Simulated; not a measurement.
# Te2Pd (Merenskyite): the cost of one run

Computed with an electronic-structure code (DFT PBE, with the methods named in each step, unless a step's input says otherwise).

The COD entry's cell or inner coordinates are ideal or old and differ from later refinements, so a difference from it is no clean test against experiment.

### 1 The structure to begin with

Symmetry: P-3m1, No. 164, trigonal system. Conventional cell: a = 4.037 Å, b = 4.037 Å, c = 5.126 Å, α = 90.00°, β = 90.00°, γ = 120.00°. Around Te (site symmetry 3m) lie 3 Pd at 2.66 Å. Around Pd (site symmetry -3m) lie 6 Te at 2.66 Å.

As a file:

```
Te Pd
1.0
     4.03650    0.00000    0.00000
    -2.01825    3.49571    0.00000
     0.00000    0.00000    5.12620
Te Pd
2 1
Cartesian
  0.0000 2.3305 1.2815
  2.0183 1.1652 3.8446
  0.0000 0.0000 0.0000
```

Atoms are numbered in the order of the input: Te1, Te2, Pd3.

### 2 Cell and atoms relaxed, PAW

Input file input.yaml:

```yaml
crystal:
  lattice:
    - [4.0365, 0.0, 0.0]
    - [-2.01825, 3.4957115424, 0.0]
    - [0.0, 0.0, 5.1262]
  atoms:
    - { symbol: Te, position: [0.3333333333, 0.6666666667, 0.25] }
    - { symbol: Te, position: [0.6666666667, 0.3333333333, 0.75] }
    - { symbol: Pd, position: [0.0, 0.0, 0.0] }
kpoints:
  mp_grid: { grid: [10, 10, 7] }
scf:
  occupations: { method: fermi_dirac, width: 0.05 }
hamiltonian:
  xc: pbe
  pseudopotentials: { kind: paw }
output:
  forces: true
  stress: true
relax:
  f_tol: 0.005
  max_steps: 50
  cell: {}
```

Launch:

```console
$ dft run input.yaml --threads 1 --pin off --max-ram 3072MiB --backend cpu --events-out ev --progress --plain --runs-dir out
```

Q: Estimate wall time and peak memory on 1 thread of Intel Xeon Platinum 8488C (Sapphire Rapids), shared host.

About 29 s, with a peak of 0.48 GiB.
